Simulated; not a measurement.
All numbers below come from an electronic-structure code, DFT PBE, scalar-relativistic, plane waves, PAW. All cells share a 420 eV cutoff and Γ-centred k meshes spaced at most about 0.3 Å⁻¹ (about 0.25 or finer for metals, 2π included). No spin polarisation.

All energies are static (0 K, no zero-point motion).

Question: Order these relaxed structures of TaH2Br3 by energy, lowest first, with the energy over the lowest of them.
1.

```
Ta H Br
1.0
     3.36573    0.00000    0.00000
    -1.68287    2.91481    0.00000
     0.00000    0.00000   10.51258
Ta H Br
1 2 3
Direct
  0.00000 0.00000 0.00000
  0.66667 0.33333 0.96217
  0.33333 0.66667 0.03783
  0.66667 0.33333 0.20013
  0.33333 0.66667 0.79987
  0.00000 0.00000 0.50000
```

2.

```
Ta H Br
1.0
     3.36804    0.00000    0.00000
    -1.68402    2.91681    0.00000
     0.00000    0.00000   13.15988
Ta H Br
1 2 3
Direct
  0.33333 0.66667 0.14928
  0.33333 0.66667 0.65968
  0.66667 0.33333 0.19346
  0.66667 0.33333 0.00223
  0.66667 0.33333 0.66104
  0.33333 0.66667 0.33430
```

Answer: 2 (0 meV/atom), 1 (87 meV/atom). Forms: cell 2 P3m1; cell 1 P-3m1. Counting Br or H atoms around Ta (for each partner element, those within 1.25 times its shortest distance or 1.15 times the sum of covalent radii, where it is the nearest in units of that sum or under 1.3): cell 2 has Ta 7; cell 1 has Ta 12. Both come from invented guesses. The lowest form computed isn't among them: it has space group P3m1 (No. 156), 21.6 Å³/atom and lies 5 meV/atom below the best shown.

No dispersion correction is applied, so the spacing and binding between layers, chains or molecules are poorly described (P3m1, P-3m1), and this can change margins and order among such cells. Spin–orbit coupling, which can matter for Ta, is left out. With hydrogen, zero-point motion can shift such differences by 10 meV/atom or more. Cells relaxed within their symmetry can be saddle points. Some structure types and database cells were kept out of the candidates from the start, so a known form may be missing.
